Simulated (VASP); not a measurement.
# HfB (Fm-3m) in VASP: further runs, part 2 of 2

VASP 6.6.1. The steps go on from the part before.

## 3. Single point, PBE

The input, INCAR:

```
PREC = Accurate
ENCUT = 520
EDIFF = 1E-6
ISMEAR = 0
SIGMA = 0.05
LREAL = F
LASPH = T
NELM = 100
ALGO = Normal
ISIF = 2
LWAVE = F
LCHARG = F
GGA = PE
NBANDS = 14
```

The input, KPOINTS:

```
regular mesh
0
Gamma
  12 12 12
```

The input, POSCAR:

```
HfB
1.0
    0.0000000000      2.3100005622      2.3100005622
    2.3100005622      0.0000000000      2.3100005622
    2.3100005622      2.3100005622      0.0000000000
Hf B
1 1
Direct
    0.5000000000      0.5000000000      0.5000000000
    0.0000000000      0.0000000000      0.0000000000
```

Potentials or basis: VASP PAW PBE potentials, release 64 (Hf_pv, B).

Command:

```
$ cat potpaw_PBE.64/Hf_pv/POTCAR potpaw_PBE.64/B/POTCAR > POTCAR
$ mpirun -np 1 vasp_std > vasp.out
```

OUTCAR:

```text
PREC = Accurate
   ENCUT = 520
   EDIFF = 1E-6
   ISMEAR = 0
   LREAL = F
   LASPH = T
   NELM = 100
   ISIF = 2
   GGA = PE

 ion  position               nearest neighbor table
   1  0.500  0.500  0.500-   2 2.31   2 2.31   2 2.31   2 2.31   2 2.31   2 2.31
   2  0.000  0.000  0.000-   1 2.31   1 2.31   1 2.31   1 2.31   1 2.31   1 2.31

  LATTYP: Found a face centered cubic cell.
 ALAT       =     4.6200011244

  Lattice vectors:

 A1 = (   0.0000000000,   2.3100005622,   2.3100005622)
 A2 = (   2.3100005622,   0.0000000000,   2.3100005622)
 A3 = (   2.3100005622,   2.3100005622,   0.0000000000)

Analysis of symmetry for initial positions (statically):
=====================================================================
 Subroutine PRICEL returns:
 Original cell was already a primitive cell.

 Routine SETGRP: Setting up the symmetry group for a
 face centered cubic supercell.

 Subroutine GETGRP returns: Found 48 space group operations
 (whereof 48 operations were pure point group operations)
 out of a pool of 48 trial point group operations.

The static configuration has the point symmetry O_h .

Analysis of symmetry for dynamics (positions and initial velocities):
=====================================================================
 Subroutine PRICEL returns:
 Original cell was already a primitive cell.

 Routine SETGRP: Setting up the symmetry group for a
 face centered cubic supercell.

 Subroutine GETGRP returns: Found 48 space group operations
 (whereof 48 operations were pure point group operations)
 out of a pool of 48 trial point group operations.

The dynamic configuration has the point symmetry O_h .

 Subroutine INISYM returns: Found 48 space group operations
 (whereof 48 operations are pure point group operations),
 and found     1 'primitive' translations

----------------------------------------------------------------------------------------

                                     Primitive cell

  volume of cell :      24.6528

  direct lattice vectors                    reciprocal lattice vectors
     0.000000000  2.310000562  2.310000562    -0.216450164  0.216450164  0.216450164
     2.310000562  0.000000000  2.310000562     0.216450164 -0.216450164  0.216450164
     2.310000562  2.310000562  0.000000000     0.216450164  0.216450164 -0.216450164

  length of vectors
     3.266834124  3.266834124  3.266834124     0.374902681  0.374902681  0.374902681

  position of ions in fractional coordinates (direct lattice)
     0.500000000  0.500000000  0.500000000
     0.000000000  0.000000000  0.000000000

  ion indices of the primitive-cell ions
   primitive index   ion index
                 1           1
                 2           2

----------------------------------------------------------------------------------------

 KPOINTS: regular mesh

Automatic generation of k-mesh.
 Grid dimensions read from file:
 generate k-points for:   12   12   12

 Generating k-lattice:

  Cartesian coordinates                     Fractional coordinates (reciprocal lattice)
    -0.018037514  0.018037514  0.018037514     0.083333333  0.000000000  0.000000000
     0.018037514 -0.018037514  0.018037514     0.000000000  0.083333333  0.000000000
     0.018037514  0.018037514 -0.018037514     0.000000000  0.000000000  0.083333333

[... 40 lines left out ...]
   total plane-waves  NPLWV =  13824
   dimension x,y,z NGX =    24 NGY =   24 NGZ =   24
   dimension x,y,z NGXF=    48 NGYF=   48 NGZF=   48
   ions per type =               1   1
   NGX,Y,Z   is equivalent  to a cutoff of  12.21, 12.21, 12.21 a.u.
   NGXF,Y,Z  is equivalent  to a cutoff of  24.43, 24.43, 24.43 a.u.
 SYSTEM =  unknown system
   PREC   = accura    normal or accurate (medium, high low for compatibility)
   ISTART =      0    job   : 0-new  1-cont  2-samecut
   ICHARG =      2    charge: 1-file 2-atom 10-const
   ISPIN  =      1    spin polarized calculation?
   LNONCOLLINEAR =      F non collinear calculations
   LSORBIT =      F    spin-orbit coupling
   LASPH  =      T    aspherical Exc in radial PAW
   ENCUT  =  520.0 eV  38.22 Ry    6.18 a.u.   6.07  6.07  6.07*2*pi/ulx,y,z
   NELM   =    100;   NELMIN=  2; NELMDL= -5     # of ELM steps
   EDIFF  = 0.1E-05   stopping-criterion for ELM
   LREAL  =      F    real-space projection
   EDIFFG = 0.1E-04   stopping-criterion for IOM
   NSW    =      0    number of steps for IOM
   IBRION =     -1    ionic relax: 0-MD 1-quasi-New 2-CG
   NFREE  =      0    steps in history (QN), initial steepest desc. (CG)
   ISIF   =      2    stress and relaxation
   ISYM   =      2    0-nonsym 1-usesym 2-fastsym
   POTIM  = 0.5000    time-step for ionic-motion
   TEBEG  =    0.0;   TEEND  =   0.0 temperature during run
   PSTRESS=    0.0 pullay stress
   NELECT =      13.0000    total number of electrons
   NUPDOWN=      -1.0000    fix difference up-down
   EMIN   =  10.00;   EMAX   =-10.00  energy-range for DOS
   EFERMI =   0.00;   METHOD = LEGACY
   ISMEAR =     0;   SIGMA  =   0.05  broadening in eV -4-tet -1-fermi 0-gaus
   EFERMI_NEDOS =   21; number of points for ismear=-14 and -15
   IALGO  =     38    algorithm
   IMIX   =      4    mixing-type and parameters
     AMIX     =   0.40;   BMIX     =  1.00
     AMIX_MAG =   1.60;   BMIX_MAG =  1.00
  volume/ion in A,a.u.               =      12.33        83.18
  Fermi-wavevector in a.u.,A,eV,Ry     =   1.322616  2.499382 23.800860  1.749314
  Thomas-Fermi vector in A             =   2.452284
   LORBIT       =      0    0 simple, 1 ext, 2 COOP (PROOUT), +10 PAW based schemes
   GGA     = PE    functional components
   LHFCALC =     F    Hartree Fock is set to
   AEXX    =    0.0000 exact exchange contribution
   IVDW    =     0    specifies the selected vdW correction
   LEPSILON=     F    determine dielectric tensor
   LRPA    =     F    only Hartree local field effects (RPA)
 non-spin polarized calculation
 Gauss-broadening in eV      SIGMA  =   0.05
  energy-cutoff  :      520.00
  volume of cell :       24.65
 maximum number of plane-waves:       684
   NGX = 13   NGY = 13   NGZ = 13

 number of electron      13.0000002 magnetization

 Free energy of the ion-electron system (eV)
  ---------------------------------------------------
  ext. energy  EPLUGINS =         0.00000000
  ---------------------------------------------------
  free energy    TOTEN  =       -17.15743472 eV

  energy without entropy =      -17.15652644  energy(sigma->0) =      -17.15698058

 E-fermi :   5.1278     XC(G=0): -12.3029

 val. band max:        5.1064323153   @ k =   0.2500   0.0833   0.0000
 cond. band min:       5.1367759707   @ k =   0.5000   0.2500   0.0000
 fundamental gap:      0.0303436554
 Fermi energy:         5.1278099792

 k-point     1 :       0.0000    0.0000    0.0000
  band No.  band energies     occupation
      1     -23.1734      2.00000
      2     -23.1734      2.00000
      3     -23.1734      2.00000
      4      -4.4461      2.00000
      5       7.3266      0.00000
      6       7.3266      0.00000
      7       7.3266      0.00000
      8       9.0871      0.00000
      9       9.0871      0.00000
     10       9.0871      0.00000
     11       9.3528      0.00000
     12       9.3528      0.00000
     13      16.8018      0.00000
     14      18.1406      0.00000
[... 377 lines left out ...]
      1     -23.8345      2.00000
      2     -23.3893      2.00000
      3     -23.2792      2.00000
      4       0.3733      2.00000
      5       0.9496      2.00000
      6       3.9261      2.00000
      7       4.1244      2.00000
      8      10.8926      0.00000
      9      11.2603      0.00000
     10      12.0987      0.00000
     11      15.9814      0.00000
     12      17.0279      0.00000
     13      18.3690      0.00000
     14      20.3037      0.00000

 [... further k-points ...]

------------------------ aborting loop because EDIFF is reached ----------------------------------------

  FORCE on cell =-STRESS in cart. coord.  units (eV):
  Direction    XX          YY          ZZ          XY          YZ          ZX
  --------------------------------------------------------------------------------------
  -------------------------------------------------------------------------------------
  Total        4.7299888      4.7299888      4.7299888      0.0000000      0.0000000      0.0000000
  in kB      307.4004067    307.4004067    307.4004067      0.0000000      0.0000000      0.0000000
  external PRESSURE =     307.4004067 kB  Pullay stress =       0.0000000 kB

 VOLUME and BASIS-vectors are now :
 -----------------------------------------------------------------------------
  energy-cutoff  :      520.00
  volume of cell :       24.65
      direct lattice vectors                 reciprocal lattice vectors
     0.000000000  2.310000562  2.310000562    -0.216450164  0.216450164  0.216450164
     2.310000562  0.000000000  2.310000562     0.216450164 -0.216450164  0.216450164
     2.310000562  2.310000562  0.000000000     0.216450164  0.216450164 -0.216450164

 POSITION                                       TOTAL-FORCE (eV/Angst)
 -----------------------------------------------------------------------------------
      2.31000      2.31000      2.31000        -0.000000     -0.000000      0.000000
      0.00000      0.00000      0.00000         0.000000      0.000000     -0.000000
 -----------------------------------------------------------------------------------
    total drift:                                0.000000     -0.000000      0.000000

  FREE ENERGIE OF THE ION-ELECTRON SYSTEM (eV)
  ---------------------------------------------------
  free  energy   TOTEN  =       -17.1574347235 eV

  energy  without entropy=      -17.1565264441  energy(sigma->0) =      -17.15698058
```

OSZICAR:

```text
N       E                     dE             d eps       ncg     rms          rms(c)
DAV:   1     0.227449624691E+02    0.22745E+02   -0.70604E+03  2016   0.876E+02
DAV:   2    -0.177636830135E+02   -0.40509E+02   -0.38335E+02  2598   0.194E+02
DAV:   3    -0.187884961807E+02   -0.10248E+01   -0.10213E+01  2498   0.214E+01
DAV:   4    -0.187920257080E+02   -0.35295E-02   -0.35294E-02  2354   0.153E+00
DAV:   5    -0.187920438569E+02   -0.18149E-04   -0.18149E-04  2546   0.979E-02    0.665E+01
DAV:   6    -0.172204678789E+02    0.15716E+01   -0.25511E+00  2394   0.990E+00    0.420E+01
DAV:   7    -0.171897110480E+02    0.30757E-01   -0.86161E-01  2604   0.574E+00    0.944E+00
DAV:   8    -0.171574100671E+02    0.32301E-01   -0.99898E-02  2274   0.192E+00    0.106E+00
DAV:   9    -0.171574781380E+02   -0.68071E-04   -0.68504E-03  2634   0.565E-01    0.125E-01
DAV:  10    -0.171574402719E+02    0.37866E-04   -0.31571E-04  2202   0.115E-01    0.564E-02
DAV:  11    -0.171574346336E+02    0.56382E-05   -0.29379E-05  2454   0.366E-02    0.115E-02
DAV:  12    -0.171574347235E+02   -0.89922E-07   -0.71120E-07  1874   0.701E-03
   1 F= -.17157435E+02 E0= -.17156981E+02  d E =-.908279E-03
```

stdout:

```text
POSCAR found type information on POSCAR HfB
 POSCAR found :  2 types and       2 ions
 scaLAPACK will be used
 LDA part: xc-table for (Slater+PW92), standard interpolation
 POSCAR, INCAR and KPOINTS ok, starting setup
 FFT: planning ... GRIDC
 FFT: planning ... GRID_SOFT
 FFT: planning ... GRID
 WAVECAR not read
 entering main loop
```

It took 9.8 s on 1 thread of Intel Xeon Platinum 8488C (Sapphire Rapids), shared host; peak memory 0.15 GiB.

Results:

```
Free energy            : -17.1574 eV
Pressure               : 30.7 GPa
Band gap on the k mesh : none (metal or under the smearing width)
```

Levels at points of the mesh, in eV from the Fermi level:
| k point | band 3 | band 4 | band 5 | band 6 | band 7 | band 8 | band 9 | band 10 | band 11 | band 12 |
| --- | --- | --- | --- | --- | --- | --- | --- | --- | --- | --- |
| (0.00, 0.00, 0.00) | -28.30 | -9.57 | 2.20 | 2.20 | 2.20 | 3.96 | 3.96 | 3.96 | 4.22 | 4.22 |
| (0.50, 0.00, 0.00) | -28.38 | -5.02 | -4.06 | -1.37 | -1.37 | 6.54 | 6.54 | 7.59 | 8.46 | 14.01 |
| (0.50, 0.50, 0.00) | -28.56 | -6.74 | -1.10 | -0.91 | 2.37 | 2.37 | 6.25 | 7.91 | 7.91 | 9.43 |

Caveat: the pressure on the cell as given is tens of GPa. Spin-orbit coupling is left out, which matters for the levels of Hf.
